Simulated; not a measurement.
## Kick test of a cell of HfMoO4

The structure comes from a generated guess, relaxed at this level; another structure or a mixture of phases may lie lower.

Level of theory: DFT PBE, scalar-relativistic, plane waves, PAW. Settings: cutoff 420 eV, Γ-centred mesh 10×10×8 on the computed 6-atom cell, Gaussian smearing of 0.02 eV; collinear spin from starting moments 0.0 1.4 0.0 0.0 0.0 0.0 μB.

The cell below (6 atoms, space group P4/mmm (No. 123)) is relaxed within its symmetry.

```cif
data_structure
_symmetry_space_group_name_H-M 'P 1'
_symmetry_Int_Tables_number 1
_cell_length_a 3.5598
_cell_length_b 3.5598
_cell_length_c 5.0209
_cell_angle_alpha 90.000
_cell_angle_beta 90.000
_cell_angle_gamma 90.000
_cell_volume 63.63
loop_
_atom_site_label
_atom_site_type_symbol
_atom_site_fract_x
_atom_site_fract_y
_atom_site_fract_z
_atom_site_occupancy
Hf1 Hf 0.00000 0.00000 0.00000 1
Mo1 Mo 0.50000 0.50000 0.50000 1
O1 O 0.50000 0.00000 0.74553 1
O2 O 0.00000 0.50000 0.25447 1
O3 O 0.50000 0.00000 0.25447 1
O4 O 0.00000 0.50000 0.74553 1
```

For the test a repeat of it with 12 atoms (edges 3.56, 5.02, 7.12 Å) was strained at random (σ = 1.5 % a component), the atoms were moved at random (σ = 0.10 Å), and all was relaxed again on a coarse 4×4×2 mesh (in the run’s order of axes) with 0.10 eV smearing, with no symmetry imposed.

Spin–orbit coupling, which can matter for Hf, is left out. The magnetic state reached may not be the lowest.

Task: Is the structure stable against such a distortion?

Result: It returns, within 1 meV/atom of the unmoved cell on that mesh and with the same symmetry when read at 0.1 Å (P-4m2 at 0.01 Å, so small strains and shifts remain). No instability shows in this cell; modes of other wave vectors, which need another repeat, aren't tested.

Wall times, where recorded: PBE single point (12 atoms), 18 s; PBE cell relaxation (2 runs, 6 to 12 atoms), 1.9 to 2.8 min each. They ran on one thread of Intel Xeon 6975P-C (Granite Rapids). Launch command: `dft run input.yaml --threads 1 --pin off --max-ram 2560MiB --backend cpu --events-out ev --progress --plain --runs-dir out`. This isn't a like-for-like benchmark. The hosts were shared, and the program was a development build.
